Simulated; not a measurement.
# C(111) with CHCl2 on 25 % of the top atoms and H on the rest: bands and core levels, part 2 of 3

What would XPS and angle-resolved spectra of C(111) with CHCl2 on 25 % of the top atoms and H on the rest look like?

DFT, PBE, plane-wave PAW, scalar-relativistic; PAW set soft_1.

So far, gap on the k-mesh (eV): step 2 (relaxation) 2.76.

### Step 3. Layer-resolved bands, DOS and potential

The main run: bands along the zone's path, each state's share in the top and middle regions, the DOS and the planar potential. The cell holds 4 small cells, so the bands are unfolded.

File input.yaml:

```yaml
crystal:
  lattice:
    - [5.044499777, 0.0, 0.0]
    - [2.5222498885, 4.3686649563, 0.0]
    - [0.0, 0.0, 21.8081889229]
  atoms:
    - { symbol: Cl, position: [0.0749553281, 0.2317214432, 0.7117399631] }
    - { symbol: Cl, position: [0.7680386311, -0.0810668361, 0.7114956201] }
    - { symbol: H, position: [0.2462847827, 0.7523703274, 0.6717602237] }
    - { symbol: C, position: [0.0339555347, -0.0358215423, 0.6634181442] }
    - { symbol: H, position: [0.4912340107, 0.0093685252, 0.6320594885] }
    - { symbol: H, position: [0.0030534179, 0.5026529681, 0.6320612622] }
    - { symbol: H, position: [0.5124534903, 0.4804081118, 0.633161746] }
    - { symbol: C, position: [-0.000911437, 0.0010349205, 0.588126572] }
    - { symbol: C, position: [0.4970321645, 0.0019601725, 0.5822609489] }
    - { symbol: C, position: [0.0001353718, 0.5020753883, 0.5822708362] }
    - { symbol: C, position: [0.502179511, 0.4965472972, 0.5828531187] }
    - { symbol: C, position: [0.8349029756, 0.3321972391, 0.5618010093] }
    - { symbol: C, position: [0.332814557, 0.3337141189, 0.5595678687] }
    - { symbol: C, position: [0.8320935593, 0.8353550492, 0.5615870856] }
    - { symbol: C, position: [0.3326811492, 0.8324706443, 0.5618826178] }
    - { symbol: C, position: [0.8349135562, 0.3306163523, 0.4902389469] }
    - { symbol: C, position: [0.3333027292, 0.3337577253, 0.489303188] }
    - { symbol: C, position: [0.8341192986, 0.8354435729, 0.4901690658] }
    - { symbol: C, position: [0.3309871572, 0.8335462028, 0.4902882583] }
    - { symbol: C, position: [0.1667591956, 0.1661826382, 0.4662828475] }
    - { symbol: C, position: [0.6668980956, 0.1668477529, 0.4661274499] }
    - { symbol: C, position: [0.1662544404, 0.6670832823, 0.4661433796] }
    - { symbol: C, position: [0.6667644917, 0.6665303222, 0.4670801106] }
    - { symbol: C, position: [0.166666667, 0.166666667, 0.395486857] }
    - { symbol: C, position: [0.666666667, 0.166666667, 0.395486857] }
    - { symbol: C, position: [0.166666667, 0.666666667, 0.395486857] }
    - { symbol: C, position: [0.666666667, 0.666666667, 0.395486857] }
    - { symbol: C, position: [0.0, 0.0, 0.371878657] }
    - { symbol: C, position: [0.5, 0.0, 0.371878657] }
    - { symbol: C, position: [0.0, 0.5, 0.371878657] }
    - { symbol: C, position: [0.5, 0.5, 0.371878657] }
    - { symbol: H, position: [0.0, 0.0, 0.320980345] }
    - { symbol: H, position: [0.5, 0.0, 0.320980345] }
    - { symbol: H, position: [0.0, 0.5, 0.320980345] }
    - { symbol: H, position: [0.5, 0.5, 0.320980345] }
kpoints:
  mp_grid: { grid: [6, 6, 1] }
scf:
  occupations: { method: fermi_dirac, width: 0.02 }
  n_extra_bands: 25
hamiltonian:
  xc: pbe
  pseudopotentials: { kind: paw, paw: { folder: soft_1 } }
output:
  forces: true
  write_potential: true
  volumetric_format: []
  dos:
    projected:
      site_lists:
        adsorbate: [3, 0, 1, 2, 4, 5, 6]
        layer_1: [7, 8, 9, 10]
        layer_2: [11, 12, 13, 14]
        layer_3: [15, 16, 17, 18]
        middle: [19, 20, 21, 22]
        other_layers: [23, 24, 25, 26, 27, 28, 29, 30, 31, 32, 33, 34]
    de: 0.05
    e_range: [-30, 12]
    method: { smearing: { sigma: 0.12, scheme: gaussian } }
  eigenstates:
    kpoints:
      - [0.33333333, -0.33333333, 0.0]
      - [0.25, -0.375, 0.0]
      - [0.16666667, -0.41666667, 0.0]
      - [0.08333333, -0.45833333, 0.0]
      - [0.0, 0.5, 0.0]
      - [-0.08333333, 0.45833333, 0.0]
      # [... 29 more points ...]
      - [0.25, 0.5, 0.0]
      - [0.29166667, -0.41666667, 0.0]
    e_range: [-8.0, 6.0]
    unfold:
      supercell_matrix: [[2, 0, 0], [0, 2, 0], [0, 0, 1]]
      layers:
        axis: 3
        edges: [0.137563, 0.423455, 0.423555, 0.575684, 0.575784, 0.895155]
efield:
  axis: 3
  dipole_correction: true
```

The run is started by

```
dft run input.yaml --threads 8 --pin off --max-ram 22528MiB --backend cpu --events-out ev --progress --plain --runs-dir out
```

Numbers of over 12 decimals in the logs are rounded to 6 here.

What it wrote:

```text
[...]
Crystal: 35 atoms, lattice volume = 480.603 Å³
Basis set: ecut = 420 eV, 9499 PW (Γ), exchange–correlation on 72×72×300 points (8 copies of the dense FFT grid, shifted against one another)
Bands: 86, of which v1, the nominal top of the filled ones, is band 61 counted from 1 (60 counted from 0)
Symmetry: 1 space group operations
[...]
k-points: 20 of 36 (time reversal used)
[...]
SCF iter   1: F=—  HF=-8569.067328 eV  |F-HF|=—  |Δ(HF+E_count)|=         —  Δρ=8.83e-2  dr2=3.51e1  ethr=3.10e-3  p=0.000 e·Å  D=6.02e-7 V/Å  ΔV_dip=-0.00 eV  dr2_dipole=2.94e-2  V_vac-E_F(+/−)=5.95/5.95 eV  ⟨swp⟩=8.8  Hψ=10409  notcnv=0  defer=168
[...]
SCF iter  10: F=-8557.319539 eV  HF=-8557.319539 eV  |F-HF|=5.86e-9  |Δ(HF+E_count)|=   1.18e-7  Δρ=1.87e-6  dr2=1.86e-8  ethr=8.20e-11  p=-0.165 e·Å  D=-6.22e-2 V/Å  ΔV_dip=1.36 eV  dr2_dipole=1.34e-9  V_vac-E_F(+/−)=3.69/2.34 eV  ⟨swp⟩=38.2  Hψ=25635  notcnv=0
SCF 1 converged in 10 iterations: F = -8557.319539 eV  dr2 = 1.86e-8
[...]
NSCF: frozen V_eff on 37 k-points
efield: sawtooth ramp at fractional position 0.9664 (kept from the solve that this one continues, or follows in the run), width 0.1000; the density the first Hamiltonian is built on has a dipole p = -0.165 e·Å; the dipole correction subtracts the counter field D = -6.22e-2 V/Å, which shifts the + side's vacuum level by +1.36 eV against the − side's; the planar-averaged density in the ramp window peaks in size at 2.7e-6 e/Å³
[...]
SCF converged after 10 iterations
Free energy (F): -8557.319539 eV
[...]
Internal energy: -8557.319539 eV  (E = F + TS)
E sigma→0 (E₀):  -8557.319539 eV
Fermi energy:    3.279668 eV
Dipole field:    D = -0.062185 V/Å  (p = -0.165162 e·Å, saw-weighted, corrected)
Work function:   Φ+ = 3.6935 eV   Φ− = 2.3373 eV
[...]
--- Forces (eV/Å), atoms counted from 1 ---
  atom   1  Cl    -0.00020715     0.00155511    -0.00317090
  atom   2  Cl    -0.00060563    -0.00145996     0.00241501
  atom   3  H     -0.00053959     0.00204986    -0.00102750
  atom   4  C      0.00188502    -0.00052178     0.00374287
  atom   5  H     -0.00115875     0.00185287    -0.00096405
  atom   6  H      0.00000302     0.00188072     0.00081511
  atom   7  H      0.00007245     0.00303026    -0.00445024
  atom   8  C     -0.00070105     0.00493320    -0.00054968
  atom   9  C      0.00040878     0.00601836     0.00424096
  atom  10  C      0.00248771    -0.00463610    -0.00069062
  atom  11  C      0.00099574    -0.00290924     0.00051711
  atom  12  C     -0.00677785     0.00200619    -0.00043732
  atom  13  C      0.00413905     0.00321799     0.00339148
  atom  14  C     -0.00037645    -0.00391490    -0.00797668
  atom  15  C      0.00055787    -0.01366696     0.00198526
  atom  16  C     -0.00004218     0.00065563     0.00339838
  atom  17  C      0.00026943     0.00083538     0.00210075
  atom  18  C     -0.00085723    -0.00147879    -0.00187183
  atom  19  C      0.00004966    -0.00096835    -0.00005772
  atom  20  C     -0.00219904    -0.00041223    -0.00113496
  atom  21  C      0.00215841    -0.00328427     0.00175674
  atom  22  C     -0.00260761     0.00337532    -0.00074723
  atom  23  C      0.00297849     0.00021014    -0.00062870
  atom  24  C     -0.06389460    -0.06911234    -0.93418352
  atom  25  C      0.07641713    -0.01665263    -0.99244984
  atom  26  C     -0.00655053     0.09083741    -0.98805336
  atom  27  C     -0.00613341    -0.00291379    -0.64774197
  atom  28  C     -0.00025957    -0.00026252     0.69849693
  atom  29  C     -0.00017690     0.00064558     0.81242168
  atom  30  C      0.00129231     0.00035443     0.81854410
  atom  31  C     -0.00070449    -0.00132955     0.80011941
  atom  32  H      0.00039712     0.00116169     0.10251988
  atom  33  H      0.00090863    -0.00568817     0.10966933
  atom  34  H     -0.00540663    -0.00025757     0.11081278
  atom  35  H      0.00416598     0.00486575     0.10927244
  max |Σ_I F_I| component: 8.41e-5 eV/Å
--- Band table (eV; the first three rows and the last of 20) ---
  k-point 0: bands = [... 57 lower, 0.8407, 1.0031, 1.8917, 1.8951, 4.8036, 4.9542, 5.5290, 6.2876, ... 21 higher]
  k-point 1: bands = [... 57 lower, 0.5319, 0.8796, 1.1891, 1.6360, 4.9385, 5.0267, 5.4719, 6.4802, ... 21 higher]
  k-point 2: bands = [... 57 lower, -0.2092, 0.0300, 0.6763, 0.9826, 5.0554, 5.3866, 5.4693, 6.8682, ... 21 higher]
  k-point 19: bands = [... 57 lower, -0.0389, 0.1859, 0.2385, 0.4958, 4.6523, 5.3901, 6.2064, 6.2238, ... 21 higher]
```

It took 49 s on 8 threads of AMD EPYC 7B13 (Zen 3), shared host; peak memory 2.9 GiB; 6.4 min of CPU time.

Reading the cycles: dr2 is the Hartree energy of the density residual (eV), the measure of convergence; HF is the Harris–Foulkes estimate of the energy, which meets the free energy F at convergence.

This step gave:

* Fermi energy: 3.280 eV
* zero of energy: valence-band maximum
* share of occupied states in no projected shell: 0.0038 of the occupied states in the window

A(k,E), total over k along the path and E. Zero: valence-band maximum.

Ten even steps from '0' (0.0 eV⁻¹) to '9' (4.1 eV⁻¹), each cell a mean:
```
334311546878995333643443211333
000121142133333455312343542100
011123114321112235432334200000
000000311344444520133100000010
000000020013332001200000000000
000001113100000142001011100000
111110001344444411010000001111
000000000000000000000000000000
000000000000000000000000000000
000000000000000000000000000000
000000000000000000000000000000
000000000004662000000000000000
000000000243125300000000000000
000000132457996464000000000000
000002214353544623521110100000
000121024636358443265211111000
111232375361002552422566421111
113210623522222345244222344311
231227444400000233521433223441
965134434111001123235411220249
322442133211211121322467665454
123342431110000113222221345621
```
Columns: k along the path (Å⁻¹) from 0 to 3.93; rows upwards: E (eV) from -6.32 to 7.08.

A(k,E), top over k along the path and E. Zero: valence-band maximum.

Ten even steps from '_' (0.00 eV⁻¹) to '@' (1.02 eV⁻¹), each cell a mean:
```
==--====----**++++****####%%==--==**@@**========--::::----==
::::::::::::--##**------------==%%##==--::::::::----::::::::
::--------::....++##++::..::==**==##++--::::::::::..::..__::
..__________..----++****####****++____..::::::..::::::--==::
____________________::==++==--________________..____________
----::::--====--....::::::::::::::::--------====----....----
==++++++==------++++----==------==--------::::::::--==++====
____________________________________________________________
____________________________________________________________
____________________________________________________________
____________________________________________________________
______________________::----________________________________
__________________..::::....::..____________________________
________....::--::--++##@@%%++--==--....______..____________
......::--++==--==--++------++**----++========::==----::::::
__..::====::__::==**--==::--++==++==--++**========----::..__
**++++++++==++%%**====::....::======**--::==++====----==++**
----==--::::++--==++====++++==++++++--****++==++++**++==----
--==::----++======--..________..--::==::::------::::--====--
##**++..::--==----..............::--::::====::..::::..::==##
++----====::::--::--::::----::::::::--::::--++##**##**--++++
========**==++==--::::::....::::::------====----==++##@@**==
```
Columns: k along the path (Å⁻¹) from 0 to 3.93; rows upwards: E (eV) from -6.32 to 7.08.

A(k,E), middle over k along the path and E. Zero: valence-band maximum.

Values in eV⁻¹, 12 rows by 16 columns, each cell a mean:
```
0.25 0.27 0.13 0.26 0.58 0.82 1.15 0.96 0.42 0.31 0.31 0.56 0.55 0.61 0.31 0.26
0.03 0.03 0.06 0.05 0.07 0.07 0.07 0.08 0.16 0.38 0.50 0.45 0.66 0.14 0.04 0.03
0.00 0.00 0.00 0.02 0.03 0.03 0.04 0.04 0.02 0.04 0.04 0.03 0.03 0.01 0.01 0.00
0.04 0.03 0.03 0.02 0.03 0.06 0.07 0.06 0.06 0.02 0.03 0.02 0.03 0.02 0.02 0.03
0.00 0.00 0.00 0.00 0.00 0.01 0.01 0.01 0.01 0.00 0.00 0.00 0.00 0.00 0.00 0.00
0.00 0.00 0.00 0.00 0.01 0.01 0.03 0.02 0.01 0.00 0.00 0.00 0.00 0.00 0.00 0.00
0.00 0.00 0.00 0.01 0.04 0.45 0.91 0.91 0.25 0.01 0.01 0.01 0.00 0.00 0.00 0.00
0.01 0.01 0.04 0.31 0.55 0.87 1.00 0.96 0.84 0.68 0.12 0.02 0.01 0.01 0.01 0.01
0.02 0.05 0.37 0.27 0.74 1.05 1.20 1.30 0.88 0.42 0.84 0.69 0.46 0.11 0.04 0.02
0.09 0.43 0.16 0.70 0.84 0.81 0.15 0.25 0.79 0.78 0.40 0.46 0.50 0.77 0.40 0.07
1.09 0.59 0.81 0.85 0.90 0.16 0.09 0.10 0.44 0.68 0.81 0.69 0.40 0.32 0.46 1.04
0.29 0.42 0.58 0.52 0.46 0.12 0.15 0.13 0.21 0.45 0.36 0.51 0.87 0.84 0.84 0.38
```
Columns: k along the path (Å⁻¹) from 0 to 3.93; rows upwards: E (eV) from -6.32 to 7.08.

A(k,E), bottom over k along the path and E. Zero: valence-band maximum.

Ten even steps from '0' (0.00 eV⁻¹) to '9' (1.60 eV⁻¹), each cell a mean:
```
335500323545553222333454211333
000240021022222222103443442000
000025102100000122232222100000
000001700121111200263000000000
000000161001110002500000000000
000000027300000175000000000000
000000000577777710000000000000
000000000000100000000000000000
000000000000000000000000000000
000000000000000000000000000000
000000000000000000000000000000
000000000004661000000000000000
000000000133114300000000000000
000000011347995342000000000000
000000103253224612310000000000
000011013623124342144100000000
000121164230001432411354310000
002100412311111123144211233100
131226344200000132311444212331
864133333110000013123310220148
311342121101111111211245465343
012332420000000002211110124510
```
Columns: k along the path (Å⁻¹) from 0 to 3.93; rows upwards: E (eV) from -6.32 to 7.08.

Peaks of A(k,E) at the labelled points: for each region the eleven nearest the zero at most, each over 6 % of that point's highest, less those above the energy where the solved bands run out; weight and spread sum the levels within three half widths or 0.3 eV, so near peaks share levels. Peaks of the spectral function, the first 40 of 116 rows:

```tsv
point	weight on	E (eV)	A (1/eV)	weight near the peak	rms spread of levels (eV)
K	total	-5.82	0.653	0.858	0.117
K	total	-5.58	4.565	0.771	0.062
K	total	-5.08	3.146	2.301	0.089
K	total	-4.9	9.499	3.095	0.15
K	total	-4.62	5.592	2.79	0.132
K	total	-4.22	0.927	0.191	0.125
K	total	-3.52	1.082	0.188	0.08
K	total	-2.88	2.371	0.398	0.011
K	total	2.98	2.164	0.337	0
K	total	3.52	1.59	0.246	0
K	total	5.3	2.11	0.336	0
K	top	-4.48	0.621	0.361	0.171
K	top	-4.22	0.663	0.163	0.126
K	top	-3.86	0.356	0.066	0.048
K	top	-3.52	0.983	0.175	0.081
K	top	-2.88	2.287	0.385	0.011
K	top	-1.98	0.51	0.129	0.116
K	top	-1.8	0.27	0.129	0.116
K	top	-1.68	0.195	0.182	0.244
K	top	-1.4	0.35	0.075	0.131
K	top	2.98	2.057	0.321	0
K	top	3.52	1.435	0.222	0
K	middle	-5.58	1.089	0.174	0.045
K	middle	-5.08	0.944	1.222	0.067
K	middle	-4.9	5.372	1.45	0.116
K	middle	-4.62	1.749	1.373	0.104
K	middle	7.04	1.03	0.389	0.135
K	bottom	-5.58	1.579	0.253	0.029
K	bottom	-5.08	1.58	0.721	0.099
K	bottom	-4.9	2.864	1.09	0.177
K	bottom	-4.62	2.454	0.873	0.137
K	bottom	7.04	1.564	0.685	0.107
Γ	total	-3.74	3.258	0.614	0.041
Γ	total	-3.06	0.913	0.202	0.101
Γ	total	-2.2	2.125	2.303	0.066
Γ	total	-1.98	12.72	2.303	0.066
Γ	total	-1.06	12.98	2.803	0.076
Γ	total	-0.9	6.328	2.803	0.076
Γ	total	0	12.52	1.991	0.002
Γ	total	2.9	5.907	1.287	0.069
```

The DOS has structure finer than the step of the table below, so its rows give means over 1 eV, whole bins alone (the curve runs from -22.3 to 7.81 eV). Peaks (eV: height): total -6.0: 15.5, -4.8: 14.4, 6.8: 14.5, 7.6: 15.5; C 2p -6.0: 12.2, -4.8: 12.4, -3.5: 9.70, -2.9: 10.0; C 2s -15.6: 3.69, -14.6: 5.39, -13.6: 2.93, -10.0: 3.26; Cl 3p -3.7: 3.00, -2.9: 2.54, -1.9: 4.24, 3.5: 2.42; H 1s -5.1: 1.34, -4.5: 1.43, 4.9: 1.77, 5.8: 1.27.

The DOS by E, zero at the valence-band maximum; means over each step; values in states/eV/cell:

```tsv
E (eV)	total	C 2p	C 2s	Cl 3p	H 1s	Cl 3s
-21	0.0367	0.00353	0.0315	2.7e-5	0.00138	8.6e-5
-20	1.04	0.197	0.799	8.8e-4	0.0305	0.00317
-19	2.16	0.546	1.32	0.0212	0.0947	0.167
-18	3.96	0.970	1.85	0.0882	0.141	0.888
-17	2.97	1.10	1.68	0.00376	0.0794	0.0902
-16	6.33	1.91	2.57	0.0210	0.155	1.63
-15	4.37	1.65	2.46	0.00207	0.121	0.120
-14	3.49	1.37	1.93	0.00448	0.129	0.0409
-13	3.38	1.43	1.66	0.0200	0.182	0.0706
-12	4.98	2.69	1.59	0.0953	0.297	0.257
-11	6.22	3.75	1.85	0.101	0.351	0.114
-10	4.96	3.01	1.50	0.0801	0.273	0.0672
-9	3.29	2.14	0.776	0.0771	0.252	0.0129
-8	8.91	6.56	1.09	0.398	0.727	0.0721
-7	8.38	6.21	0.723	0.747	0.579	0.0754
-6	11.7	8.96	0.680	1.23	0.649	0.0831
-5	11.8	9.36	0.572	0.819	1.02	0.0204
-4	11.1	8.43	0.377	1.57	0.655	0.0105
-3	11.1	8.17	0.225	2.14	0.482	0.0169
-2	7.86	4.95	0.117	2.45	0.299	0.00818
-1	3.59	2.92	0.0540	0.376	0.224	0.00206
0	0.453	0.449	4.6e-4	9.3e-4	4.7e-4	2.9e-5
1	0	0	0	0	0	0
2	2.7e-4	3.9e-5	6.4e-5	9.0e-5	1.3e-5	6.1e-6
3	3.72	1.06	0.493	1.000	0.202	0.116
4	2.44	0.678	0.141	0.323	0.332	0.0463
5	4.89	0.972	0.554	0.0596	0.823	0.00666
6	9.42	2.94	1.56	0.0660	0.825	0.0111
7	12.7	4.90	1.66	0.0513	0.725	0.00994
```

Sums over each group's atoms; a table of it gives point samples, which can step over narrow peaks. DOS of the group against E, zero at the valence-band maximum; 7 of 16 lines; values in states/eV:

```tsv
E (eV)	other layers: C 2p	layer 1: C 2p	layer 3: C 2p	middle: C 2p	layer 2: C 2p	adsorbate: Cl 3p	other layers: C 2s
-21	0	0	0	0	0	0	1.4e-5
-20	0.0824	0.0468	0.0515	0.0523	0.0457	0.00114	0.199
-19	0.102	0.0558	0.146	0.130	0.0756	0.0130	0.401
-18	0.165	0.136	0.145	0.162	0.0878	0.107	0.503
-17	0.403	0.217	0.293	0.287	0.227	0.00260	0.700
-16	0.523	0.273	0.341	0.345	0.325	0.0337	0.816
-15	0.337	0.161	0.143	0.153	0.174	0.00103	0.547
-14	0.275	0.0839	0.186	0.159	0.183	0.00297	0.407
-13	0.457	0.0500	0.154	0.233	0.418	0.0206	0.546
-12	0.940	0.559	0.470	0.222	0.295	0.154	0.683
-11	1.20	0.588	0.856	0.943	0.684	0.115	0.621
-10	1.67	0.706	0.741	0.869	0.827	0.133	0.927
-9	1.25	0.694	0.729	0.754	0.594	0.0562	0.658
-8	2.31	1.38	1.10	1.09	0.808	0.476	0.449
-7	2.61	1.09	0.966	1.01	0.922	0.923	0.228
-6	3.73	2.05	1.72	1.64	1.86	1.33	0.241
-5	3.50	1.76	1.29	1.11	1.77	0.813	0.209
-4	2.96	1.39	1.25	1.43	1.47	1.01	0.0898
-3	2.61	1.26	1.24	1.41	1.26	2.36	0.0426
-2	1.59	0.814	0.750	0.714	0.842	3.24	0.0343
-1	0.849	0.491	0.602	0.453	0.488	0.404	0.0185
0	0.159	0.0637	0.0991	0.0892	0.0322	7.0e-4	9.4e-6
1	0	0	0	0	0	0	0
2	0	0	0	0	0	0	0
3	0.0751	0.155	0.0261	0.0361	0.0444	1.36	0.0305
4	0.182	0.00243	0.00917	0.0258	0.00212	0.00143	0.107
5	0.504	0.253	0.137	0.0999	0.0972	0.0869	0.358
6	0.671	0.555	0.424	0.444	0.343	0.0770	0.472
7	1.68	0.825	0.709	0.647	0.795	0.0454	0.505
```

Simulated valence spectra by photon energy, shown to 13 eV, since a deeper line would dwarf them at some energies; the 100 % can be that line's tail at the edge; this run's widths, added to any smearing of the DOS itself: Gaussian 0.3 eV, Lorentzian 0.05 eV plus 0.03 an eV of depth. Intensity against binding energy, zero at the valence-band maximum; values in % of the maximum within 13 eV:

```tsv
binding energy (eV)	21.2 eV	150 eV	1486.7 eV	5414.7 eV	8047.8 eV
-1.0	0.761	0.691	0.767	0.807	0.729
-0.5	1.08	0.917	0.966	0.967	0.859
0.0	4.74	2.32	1.58	1.34	1.15
0.5	9.14	4.88	3.59	2.93	2.43
1.0	32.2	21.4	17.2	12.3	9.56
1.5	47.2	41.9	38.2	26.6	20.2
2.0	85.2	97.5	97.0	67.5	50.8
2.5	86.5	78.4	73.4	52.7	40.5
3.0	98.0	86.1	79.7	57.8	44.7
3.5	98.5	88.2	82.9	60.4	46.7
4.0	83.9	60.6	52.4	39.4	31.1
4.5	90.8	53.7	43.6	36.3	30.2
5.0	88.8	53.9	45.2	39.3	33.2
5.5	79.3	51.6	45.1	40.7	34.9
6.0	99.4	69.9	65.3	62.9	55.3
6.5	71.1	58.1	59.6	61.4	55.2
7.0	70.5	50.6	50.4	53.0	47.9
7.5	64.9	43.2	43.9	49.7	45.9
8.0	61.8	41.1	44.1	51.8	48.2
8.5	41.1	27.7	30.5	35.8	33.2
9.0	27.0	20.8	27.2	33.2	30.8
9.5	15.8	14.0	20.1	26.2	24.9
10.0	32.2	30.9	47.2	63.4	60.5
10.5	31.2	31.4	48.3	66.3	63.8
11.0	28.2	34.4	53.7	74.4	71.8
11.5	-	32.2	53.1	76.8	75.0
12.0	-	34.2	62.4	99.2	99.3
12.5	-	25.7	46.5	71.2	70.5
```

(Part 2 of 3 ends here.)

[Logs are printed without paths, hosts, clocks, repeated set-up lines and the standing remarks that a program may print on its own settings, such as how far it seeks lower states.]

[Hosts, paths, dates, database ids (printed as entryN), source tags and the programs' standing remarks are cut or masked in the printed files.]

[Maps of the electrostatic potential energy from the program leave out the sawtooth potential of an applied field or a dipole correction, so their vacuum need not be flat; work functions include it.]
